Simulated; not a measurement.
**How the conductance of Cd/AlN/TiB2 changes with thickness**

Aim: the conductance of Cd/AlN/TiB2 junctions as the barrier thickens. The lower electrode is Cd hcp(0001), the upper one TiB2 AlB2(0001); the barrier is AlN zinc blende(111) (whole bilayers). In the first transport cell, after relaxation, the nearest pair of electrode and barrier is Cd–N at 2.69 Å, at a slant, at the lower face and Ti–Al at 3.15 Å, at a slant, at the upper one. All share a net of side 3.03 Å, which strains the lower electrode by +0.0 %, the upper one by +0.0 % and the barrier by -2.6 %, against typed lattice constants near PBE's. The first steps treat the bulk electrodes alone.

Method: PBE DFT, plane waves, PAW files, in the first sound run; inputs show where later runs differ.

**1. Set-up**

Symmetry: P6_3/mmc, No. 194, hexagonal system. Conventional cell: a = 3.030 Å, b = 3.030 Å, c = 5.700 Å, α = 90.00°, β = 90.00°, γ = 120.00°. Cd has 12 Cd at 3.03 to 3.34 Å nearest.

**2. Layer spacing of the electrode, 2 atoms, electrode Cd hcp(0001)**

The electrode is held to the junction's net and relaxed along the normal; its spacing is used for the ideal lead layers.

Contents of input.yaml:

```yaml
crystal:
  lattice:
    - [3.03, 0.0, 0.0]
    - [-1.515, 2.6240569735, 0.0]
    - [0.0, 0.0, 5.7]
  atoms:
    - { symbol: Cd, position: [0.0, 0.0, 0.0] }
    - { symbol: Cd, position: [0.3333333333, 0.6666666667, 0.5] }
kpoints:
  mp_grid: { grid: [12, 12, 6] }
scf:
  occupations: { method: fermi_dirac, width: 0.1 }
  max_iter: 150
hamiltonian:
  xc: pbe
relax:
  f_tol: 0.01
  max_steps: 40
  cell: { fix: [a, b, angles] }
```

Run with:

```bash
dft run input.yaml --threads 4 --pin off --max-ram 12288MiB --backend cpu --events-out ev --progress --plain --runs-dir out
```

Numbers of over 12 decimals in the logs are rounded to 6 here.

Output:

```text
Engine: dft, aarch64-unknown-linux-gnu
Pseudopotentials: kind: paw
Pseudopotential: Cd, paw, valence charge 20, recommended cutoff 420 eV (normal), Cd.paw
Functional definition: PBE
  parameter kappa = 0.804
  parameter beta = 0.066725
  exchange = pbe_x(kappa = kappa, mu = beta*pi^2/3)
  correlation = pbe_c(beta = beta)
Crystal: 2 atoms, lattice volume = 45.320 Å³
Basis set: ecut = 420 eV, 871 PW (Γ), exchange–correlation on 48×48×80 points (8 copies of the dense FFT grid, shifted against one another)
Bands: 24, of which v1, the nominal top of the filled ones, is band 20 counted from 1 (19 counted from 0)
Symmetry: 24 space group operations
Space group: P63/mmc (ITA 194), of the structure as read, at distance tolerance 3.6e-5 Å
k-points: 76 of 864
Non-local potential: Cd, projectors of the file, l = 0: 3, l = 1: 2, l = 2: 2, l = 3: 1
PAW form: soft (Blöchl's): semilocal exchange-correlation on the pseudo side does not see the compensation charge
PAW one-centre angular grid: Cd, 590 points (default); XC on 64 Gauss nodes
Initial density: superposition of atomic densities (neutral atoms: chi_scale 0, normalization atom), corrected by the library's trained network
Initial wavefunctions: pseudopotential atomic-orbital guess
Functional: x = pbe(κ = 0.804, μ = 0.219515), c = pbe(β = 0.066725)
SCF iter   1: F=—  HF=-16508.912560 eV  |F-HF|=—  |Δ(HF+E_count)|=         —  Δρ=7.33e-4  dr2=2.25e-4  ethr=1.77e-3  ⟨swp⟩=5.5  Hψ=6955  notcnv=0
preconditioner: auto → Kerker (q_TF=auto, 2.672 Å⁻¹)  [metal: Δε(μ)=0.084 eV  Ē_g=12.992 eV  σ=0.100 eV  W_gap=0.21  n_scr=22 (ndim 8)  ℏωp=27.0 eV  f_vac=0.000  D(μ)=0.64/eV (n_scr^D=2)]
SCF iter   2: F=—  HF=-16508.913091 eV  |F-HF|=—  |Δ(HF+E_count)|=   5.31e-4  Δρ=4.78e-4  dr2=1.06e-4  ethr=5.63e-7  ⟨swp⟩=2.8  Hψ=4066  notcnv=0
SCF iter   3: F=—  HF=-16508.913114 eV  |F-HF|=—  |Δ(HF+E_count)|=   2.30e-5  Δρ=7.90e-5  dr2=3.38e-6  ethr=2.65e-7  ⟨swp⟩=2.8  Hψ=2753  notcnv=0
SCF iter   4: F=—  HF=-16508.913130 eV  |F-HF|=—  |Δ(HF+E_count)|=   1.56e-5  Δρ=5.57e-5  dr2=7.48e-7  ethr=8.46e-9  ⟨swp⟩=2.0  Hψ=2838  notcnv=0
iter 5 did not close the SCF: its close was put off for the readings that it lacked (scf_convergence_deferred on its scf_iter line)
SCF iter   5: F=-16508.913130 eV  HF=-16508.913130 eV  |F-HF|=5.48e-8  |Δ(HF+E_count)|=   1.24e-7  Δρ=1.57e-5  dr2=5.26e-8  ethr=1.87e-9  ⟨swp⟩=2.1  Hψ=2858  notcnv=0
SCF iter   6: F=-16508.913130 eV  HF=-16508.913130 eV  |F-HF|=1.00e-9  |Δ(HF+E_count)|=   6.99e-8  Δρ=2.89e-6  dr2=2.79e-9  ethr=1.32e-10  ⟨swp⟩=2.0  Hψ=5688  notcnv=0
SCF 1 converged in 6 iterations: F = -16508.913130 eV  dr2 = 2.79e-9
  greatest PAW one-centre occupation: 1.000 electrons in one spin orbital (limit 2), on the Cd atom at site 1 (counted from 0), in its partial waves of l = 0
relax step   1: F+E_penalty+E_count = -16508.91312985 eV  Δ(F+E_penalty+E_count) = +0.000e0 eV  max|allowed force component| = 9.714e-17 eV/Å  Δτ_max = 0.0000 Å  P = +0.426 GPa  Ω = 45.320 Å³  fix = [a, b, alpha, beta, gamma]  reactions: a -0.209, b -0.209 GPa  (6 SCF iters, dr2 threshold 1.00e-7 eV, accepted)
Crystal: 2 atoms, lattice volume = 46.137 Å³
Basis set: ecut = 420 eV, 883 PW (Γ), exchange–correlation on 48×48×80 points (8 copies of the dense FFT grid, shifted against one another)
Initial density: handed on by an earlier stage of this run
Initial wavefunctions: those handed on with the density
iter 1 solved again at ethr=5.31e-7 eV; its pass at ethr=3.10e-3 eV (dr2=2.12e-4 eV) is discarded
SCF iter   1: F=—  HF=-16508.919051 eV  |F-HF|=—  |Δ(HF+E_count)|=         —  Δρ=6.23e-4  dr2=2.33e-4  ethr=5.31e-7  ⟨swp⟩=2.0  Hψ=10056  notcnv=0
preconditioner: auto → Kerker (q_TF=auto, 2.664 Å⁻¹)  [metal: Δε(μ)=0.079 eV  Ē_g=12.922 eV  σ=0.100 eV  W_gap=0.19  n_scr=22 (ndim 8)  ℏωp=26.8 eV  f_vac=0.000  D(μ)=0.57/eV (n_scr^D=2)]
SCF iter   2: F=—  HF=-16508.919013 eV  |F-HF|=—  |Δ(HF+E_count)|=   3.74e-5  Δρ=3.27e-4  dr2=7.92e-5  ethr=5.31e-7  ⟨swp⟩=2.2  Hψ=2598  notcnv=0
SCF iter   3: F=—  HF=-16508.918995 eV  |F-HF|=—  |Δ(HF+E_count)|=   1.78e-5  Δρ=1.29e-4  dr2=1.27e-5  ethr=1.98e-7  ⟨swp⟩=1.8  Hψ=2539  notcnv=0
SCF iter   4: F=—  HF=-16508.918994 eV  |F-HF|=—  |Δ(HF+E_count)|=   1.28e-6  Δρ=3.14e-5  dr2=4.55e-7  ethr=3.18e-8  ⟨swp⟩=2.0  Hψ=2712  notcnv=0
SCF iter   5: F=-16508.918994 eV  HF=-16508.918994 eV  |F-HF|=2.33e-10  |Δ(HF+E_count)|=   5.32e-8  Δρ=7.75e-6  dr2=1.99e-8  ethr=5.00e-10  ⟨swp⟩=4.0  Hψ=5906  notcnv=0
SCF 2 converged in 5 iterations: F = -16508.918994 eV  dr2 = 1.99e-8
relax step   2: F+E_penalty+E_count = -16508.91899403 eV  Δ(F+E_penalty+E_count) = -5.864e-3 eV  max|allowed force component| = 0.000e0 eV/Å  Δτ_max = 0.0000 Å  P = -0.242 GPa  Ω = 46.137 Å³  energy of the carried Pulay correction = -3.089e-4 eV  fix = [a, b, alpha, beta, gamma]  reactions: a -0.733, b -0.733 GPa  (5 SCF iters, dr2 threshold 2.00e-7 eV, accepted)
Crystal: 2 atoms, lattice volume = 46.771 Å³
Basis set: ecut = 420 eV, 919 PW (Γ), exchange–correlation on 48×48×80 points (8 copies of the dense FFT grid, shifted against one another)
iter 1 solved again at ethr=3.30e-7 eV; its pass at ethr=3.10e-3 eV (dr2=1.32e-4 eV) is discarded
SCF iter   1: F=—  HF=-16508.920344 eV  |F-HF|=—  |Δ(HF+E_count)|=         —  Δρ=4.50e-4  dr2=1.25e-4  ethr=3.30e-7  ⟨swp⟩=2.6  Hψ=9799  notcnv=0
preconditioner: auto → Kerker (q_TF=auto, 2.658 Å⁻¹)  [metal: Δε(μ)=0.058 eV  Ē_g=12.863 eV  σ=0.100 eV  W_gap=0.14  n_scr=22 (ndim 8)  ℏωp=26.6 eV  f_vac=0.000  D(μ)=0.52/eV (n_scr^D=2)]
SCF iter   2: F=—  HF=-16508.920314 eV  |F-HF|=—  |Δ(HF+E_count)|=   3.01e-5  Δρ=2.37e-4  dr2=4.36e-5  ethr=3.13e-7  ⟨swp⟩=2.0  Hψ=2602  notcnv=0
SCF iter   3: F=—  HF=-16508.920307 eV  |F-HF|=—  |Δ(HF+E_count)|=   7.12e-6  Δρ=9.35e-5  dr2=6.99e-6  ethr=1.09e-7  ⟨swp⟩=1.8  Hψ=2494  notcnv=0
SCF iter   4: F=—  HF=-16508.920306 eV  |F-HF|=—  |Δ(HF+E_count)|=   7.38e-7  Δρ=2.19e-5  dr2=2.28e-7  ethr=1.75e-8  ⟨swp⟩=2.0  Hψ=2713  notcnv=0
SCF iter   5: F=-16508.920306 eV  HF=-16508.920306 eV  |F-HF|=4.77e-10  |Δ(HF+E_count)|=   1.99e-8  Δρ=5.55e-6  dr2=1.05e-8  ethr=5.00e-10  ⟨swp⟩=3.9  Hψ=5629  notcnv=0
SCF 3 converged in 5 iterations: F = -16508.920306 eV  dr2 = 1.05e-8
relax step   3: F+E_penalty+E_count = -16508.92030590 eV  Δ(F+E_penalty+E_count) = -1.312e-3 eV  max|allowed force component| = 7.864e-17 eV/Å  Δτ_max = 0.0000 Å  P = -0.694 GPa  Ω = 46.771 Å³  energy of the carried Pulay correction = -5.428e-4 eV  fix = [a, b, alpha, beta, gamma]  reactions: a -1.062, b -1.062 GPa  (5 SCF iters, dr2 threshold 2.00e-7 eV, accepted)
Initial wavefunctions: pseudopotential atomic-orbital guess (no wavefunctions were taken with the density)
iter 1 solved again at ethr=4.37e-9 eV; its pass at ethr=3.10e-3 eV (dr2=1.75e-6 eV) is discarded
SCF iter   1: F=—  HF=-16508.920816 eV  |F-HF|=—  |Δ(HF+E_count)|=         —  Δρ=9.25e-5  dr2=6.81e-7  ethr=4.37e-9  ⟨swp⟩=3.5  Hψ=11960  notcnv=0
preconditioner: auto → Kerker (q_TF=auto, 2.658 Å⁻¹)  [metal: Δε(μ)=0.056 eV  Ē_g=12.856 eV  σ=0.100 eV  W_gap=0.14  n_scr=22 (ndim 8)  ℏωp=26.6 eV  f_vac=0.000  D(μ)=0.52/eV (n_scr^D=2)]
SCF iter   2: F=—  HF=-16508.920809 eV  |F-HF|=—  |Δ(HF+E_count)|=   7.14e-6  Δρ=4.61e-5  dr2=1.84e-7  ethr=1.70e-9  ⟨swp⟩=3.0  Hψ=4053  notcnv=0
SCF iter   3: F=—  HF=-16508.920809 eV  |F-HF|=—  |Δ(HF+E_count)|=   1.89e-7  Δρ=1.06e-5  dr2=1.32e-8  ethr=4.60e-10  ⟨swp⟩=2.8  Hψ=3174  notcnv=0
SCF iter   4: F=—  HF=-16508.920809 eV  |F-HF|=—  |Δ(HF+E_count)|=   8.08e-9  Δρ=1.07e-6  dr2=5.05e-10  ethr=3.29e-11  ⟨swp⟩=2.0  Hψ=2687  notcnv=0
SCF iter   5: F=—  HF=-16508.920809 eV  |F-HF|=—  |Δ(HF+E_count)|=  1.06e-10  Δρ=2.71e-7  dr2=5.70e-11  ethr=1.26e-12  ⟨swp⟩=2.6  Hψ=3219  notcnv=0
SCF iter   6: F=-16508.920809 eV  HF=-16508.920809 eV  |F-HF|=3.64e-12  |Δ(HF+E_count)|=  3.64e-12  Δρ=5.82e-8  dr2=1.53e-12  ethr=1.00e-12  ⟨swp⟩=5.0  Hψ=6607  notcnv=0
SCF 4 converged in 6 iterations: F = -16508.920809 eV  dr2 = 1.53e-12
relax step   4: F+E_penalty+E_count = -16508.92080904 eV  Δ(F+E_penalty+E_count) = -5.031e-4 eV  max|allowed force component| = 9.714e-17 eV/Å  Δτ_max = 0.0000 Å  P = -0.700 GPa  Ω = 46.771 Å³  fix = [a, b, alpha, beta, gamma]  reactions: a -1.066, b -1.066 GPa  stress off target by 3.04e-2 GPa on what of the cell is left free  SCF on the basis re-selected at this cell (its energy is not comparable with the rows above)  (6 SCF iters)
basis re-selected at this cell: Δ(F+E_penalty+E_count) = -5.031e-4 eV, ΔP = -0.006 GPa vs the last step (what re-selecting the basis moved, of the pressure what is left beyond the Pulay correction that the steps carried, after the strain that the cell walked since its last selection, with what the two solves' SCF thresholds leave and, on support functions, any second-order correction that the steps lacked; it is no m [...]
SCF converged after 6 iterations
Free energy (F): -16508.920809 eV
Harris-Foulkes:  -16508.920809 eV  (|F-HF|=3.64e-12)
Internal energy: -16508.903364 eV  (E = F + TS)
E sigma→0 (E₀):  -16508.912086 eV
Entropy (-TS):   -0.017446 eV (-8.723 meV/atom)
Fermi energy:    13.286457 eV
--- Per-component energies (eV) ---
  E_band       = -841.371432
  E_kinetic    = 1008.851299
  E_local      = -6157.772143  (includes V_loc(G=0)·N_el)
  E_nonlocal   = 64.160056
  E_hartree    = 2881.984060
  E_xc         = -353.812894
  E_vxc        = -443.727872  (∫ρ·V_xc dr)
  E_paw        = -8164.226524  (= ΣΔE_a)
  E_vpaw       = -1076.850863  (= ΣTr[D̂ρ^β])
  E_aug_tail   = 0.000025  (compensation charges beyond the density's cutoff)
  E_ewald      = -5788.087241
  E_smearing   = -0.017446  (= −TS)
  E_closure    = -0.000000  (closes the sum)
  Σ components = -16508.920809   (vs F -16508.920809, Δ=0.00e0)
--- Forces (eV/Å), atoms counted from 1 ---
  atom   1  Cd    -0.00000000     0.00000000     0.00000000
  atom   2  Cd    -0.00000000    -0.00000000     0.00000000
  max |Σ_I F_I| component: 2.78e-17 eV/Å
--- Stress (GPa, compression-positive) ---
       -1.065628      -0.000000       0.000000
       -0.000000      -1.065628       0.000000
        0.000000       0.000000       0.030363
  P = ⅓ Tr σ = -0.7003 GPa (-7.003 kbar)
--- Relaxed structure (3 steps of the walk, 3 accepted, 1 SCFs on fresh bases) ---
  F+E_penalty+E_count = -16508.92080904 eV   max|allowed force component| = 9.714e-17 eV/Å   (the final SCF, on the basis selected at the relaxed cell)
  cell:  # Å, volume = 46.7708 Å³
    - [3.030000, 0, 0.0]
    - [-1.515000, 2.624057, 0.0]
    - [0.0, 0.0, 5.882461]
  atoms:
    - { symbol: Cd, position: [9.251858539620026e-18, -5.0885221963063406e-17, 0.0] }
    - { symbol: Cd, position: [0.333333, 0.666667, 0.500000] }
```

Run time: 3.2 s. Hardware: 4 threads of Arm Neoverse V2, shared host; peak memory 0.36 GiB.

Relaxation path:

```csv
step,energy less that of the first step (eV),largest force component (eV/Å),pressure (GPa),volume (Å³)
1,0.0000,0.0000,0.43,45.32
2,-0.0059,0.0000,-0.24,46.14
3,-0.0072,0.0000,-0.69,46.77
4*,-0.0077,0.0000,-0.70,46.77
```

Relaxation steps marked * repeat the geometry before them on a plane-wave basis chosen anew for their cell, so energy and pressure can jump there.

Forces are held to the 24 operations that the run works with; a distortion that breaks them can't arise in this run.

```csv
"conventional cell, symmetrised",before,after,change
a (Å),3.030,3.030,+0.0 %
b (Å),3.030,3.030,+0.0 %
c (Å),5.700,5.882,+3.2 %
volume (Å³/atom),22.66,23.39,+3.2 %
```

Final coordinates:

```cif
data_structure
_symmetry_space_group_name_H-M 'P 1'
_symmetry_Int_Tables_number 1
_cell_length_a 3.0300
_cell_length_b 3.0300
_cell_length_c 5.8825
_cell_angle_alpha 90.000
_cell_angle_beta 90.000
_cell_angle_gamma 120.000
_cell_volume 46.77
loop_
_atom_site_label
_atom_site_type_symbol
_atom_site_fract_x
_atom_site_fract_y
_atom_site_fract_z
_atom_site_occupancy
Cd1 Cd 0.00000 0.00000 0.00000 1
Cd2 Cd 0.33333 0.66667 0.50000 1
```

Numbers from this step:

```yaml
free_energy: -16508.9208 eV
fermi_energy: 13.29 eV
pressure: -0.7003 GPa
```

**3. Layer spacing of the electrode, 3 atoms, electrode TiB2 AlB2(0001)**

System of this step: TiB2. Symmetry: P6/mmm, No. 191, hexagonal system. The conventional cell has a = 3.030 Å, b = 3.030 Å, c = 3.230 Å, α = 90.00°, β = 90.00°, γ = 120.00°. Nearest to Ti lie 12 B at 2.38 Å. B has 3 B at 1.75 Å and 6 Ti at 2.38 Å nearest. Farther neighbours are not listed.

The electrode is held to the junction's net and relaxed along the normal; its spacing is used for the ideal lead layers.

input.yaml, the sections that differ from step 2:

```yaml
crystal:
  lattice:
    - [3.03, 0.0, 0.0]
    - [-1.515, 2.6240569735, 0.0]
    - [0.0, 0.0, 3.23]
  atoms:
    - { symbol: Ti, position: [0.0, 0.0, 0.0] }
    - { symbol: B, position: [0.3333333333, 0.6666666667, 0.5] }
    - { symbol: B, position: [0.6666666667, 0.3333333333, 0.5] }
kpoints:
  mp_grid: { grid: [12, 12, 10] }
# scf, hamiltonian, relax: as in step 2
```

Output:

```text
[...]
Crystal: 3 atoms, lattice volume = 25.681 Å³
Basis set: ecut = 420 eV, 503 PW (Γ), exchange–correlation on 48×48×48 points (8 copies of the dense FFT grid, shifted against one another)
Bands: 13, of which v1, the nominal top of the filled ones, is band 9 counted from 1 (8 counted from 0)
Symmetry: 24 space group operations
[...]
k-points: 114 of 1440
[...]
SCF iter   1: F=—  HF=-2814.701163 eV  |F-HF|=—  |Δ(HF+E_count)|=         —  Δρ=2.97e-3  dr2=1.83e-3  ethr=1.77e-3  ⟨swp⟩=4.4  Hψ=7277  notcnv=0
[...]
SCF iter   6: F=-2814.700408 eV  HF=-2814.700408 eV  |F-HF|=3.64e-12  |Δ(HF+E_count)|=  3.94e-10  Δρ=5.18e-7  dr2=4.56e-11  ethr=2.01e-11  ⟨swp⟩=1.4  Hψ=4393  notcnv=0
SCF 1 converged in 6 iterations: F = -2814.700408 eV  dr2 = 4.56e-11
[...]
relax step   1: F+E_penalty+E_count = -2814.70040820 eV  Δ(F+E_penalty+E_count) = +0.000e0 eV  max|allowed force component| = 5.551e-17 eV/Å  Δτ_max = 0.0000 Å  P = +0.017 GPa  Ω = 25.681 Å³  fix = [a, b, alpha, beta, gamma]  reactions: a +0.340, b +0.340 GPa  (6 SCF iters, dr2 threshold 1.00e-7 eV, accepted)
Crystal: 3 atoms, lattice volume = 25.646 Å³
[...]
SCF iter   6: F=-2814.700524 eV  HF=-2814.700524 eV  |F-HF|=1.36e-12  |Δ(HF+E_count)|=  9.09e-13  Δρ=3.52e-8  dr2=2.40e-13  ethr=1.00e-12  ⟨swp⟩=1.0  Hψ=3420  notcnv=0
SCF 2 converged in 6 iterations: F = -2814.700524 eV  dr2 = 2.40e-13
relax step   2: F+E_penalty+E_count = -2814.70052411 eV  Δ(F+E_penalty+E_count) = -1.159e-4 eV  max|allowed force component| = 2.220e-16 eV/Å  Δτ_max = 0.0000 Å  P = +0.323 GPa  Ω = 25.646 Å³  energy of the carried Pulay correction = +4.605e-5 eV  fix = [a, b, alpha, beta, gamma]  reactions: a +0.484, b +0.484 GPa  (6 SCF iters, dr2 threshold 3.00e-7 eV, accepted)
[...]
SCF iter   7: F=-2814.700474 eV  HF=-2814.700474 eV  |F-HF|=0.00e0  |Δ(HF+E_count)|=  4.55e-13  Δρ=5.82e-10  dr2=1.76e-17  ethr=1.00e-12  ⟨swp⟩=1.6  Hψ=3553  notcnv=0
SCF 3 converged in 7 iterations: F = -2814.700474 eV  dr2 = 1.76e-17
relax step   3: F+E_penalty+E_count = -2814.70047404 eV  Δ(F+E_penalty+E_count) = +5.007e-5 eV  max|allowed force component| = 1.480e-16 eV/Å  Δτ_max = 0.0000 Å  P = +0.321 GPa  Ω = 25.646 Å³  fix = [a, b, alpha, beta, gamma]  reactions: a +0.483, b +0.483 GPa  stress off target by 2.40e-3 GPa on what of the cell is left free  SCF on the basis re-selected at this cell (its energy is not comparable with the rows above)  (7 SCF iters)
basis re-selected at this cell: Δ(F+E_penalty+E_count) = +5.007e-5 eV, ΔP = -0.002 GPa vs the last step (what re-selecting the basis moved, of the pressure what is left beyond the Pulay correction that the steps carried, after the strain that the cell walked since its last selection, with what the two solves' SCF thresholds leave and, on support functions, any second-order correction that the steps lacked; it is no m [...]
SCF converged after 7 iterations
Free energy (F): -2814.700474 eV
[...]
Internal energy: -2814.688096 eV  (E = F + TS)
E sigma→0 (E₀):  -2814.694285 eV
Entropy (-TS):   -0.012379 eV (-4.126 meV/atom)
Fermi energy:    15.184363 eV
[...]
--- Stress (GPa, compression-positive) ---
        0.482741       0.000000      -0.000000
       -0.000000       0.482741      -0.000000
       -0.000000       0.000000      -0.002402
  P = ⅓ Tr σ = 0.3210 GPa (3.210 kbar)
--- Relaxed structure (2 steps of the walk, 2 accepted, 1 SCFs on fresh bases) ---
[...]
cell:  # Å, volume = 25.6458 Å³
    - [3.030000, 0, 0]
    - [-1.515000, 2.624057, 0]
    - [0, 0, 3.225518]
  atoms:
    - { symbol: Ti, position: [0, 0, 0] }
    - { symbol: B, position: [0.333333, 0.666667, 0.500000] }
    - { symbol: B, position: [0.666667, 0.333333, 0.500000] }
```

It took 1.8 s on 4 threads; peak memory 0.35 GiB.

Relaxation path:

```csv
step,energy less that of the first step (eV),largest force component (eV/Å),pressure (GPa),volume (Å³)
1,0.0000,0.0000,0.02,25.68
2,-0.0001,0.0000,0.32,25.65
3*,-0.0001,0.0000,0.32,25.65
```

Relaxation steps marked * repeat the geometry before them on a plane-wave basis chosen anew for their cell, so energy and pressure can jump there.

The run keeps the 24 symmetry operations that it works with, so distortions that break them were not tested.

```csv
"conventional cell, symmetrised",before,after,change
a (Å),3.030,3.030,+0.0 %
b (Å),3.030,3.030,+0.0 %
c (Å),3.230,3.226,-0.1 %
volume (Å³/atom),8.56,8.55,-0.1 %
```

The relaxed structure:

```
Ti B
1.0
     3.03000    0.00000    0.00000
    -1.51500    2.62406    0.00000
     0.00000    0.00000    3.22552
Ti B
1 2
Direct
  0.00000 0.00000 0.00000
  0.33333 0.66667 0.50000
  0.66667 0.33333 0.50000
```

Numbers from this step:

| Item | Value |
| --- | --- |
| free energy | -2814.7005 eV |
| Fermi energy | 15.18 eV |
| pressure | 0.3210 GPa |

The cell shrank by 0.1 % in volume.

[end of part 1 of 6]

[Logs are printed without paths, hosts, clocks, repeated set-up lines and the standing remarks that a program may print on its own settings, such as how far it seeks lower states.]

[Hosts, paths, dates, database ids (printed as entryN), source tags and the programs' standing remarks are cut or masked in the printed files.]
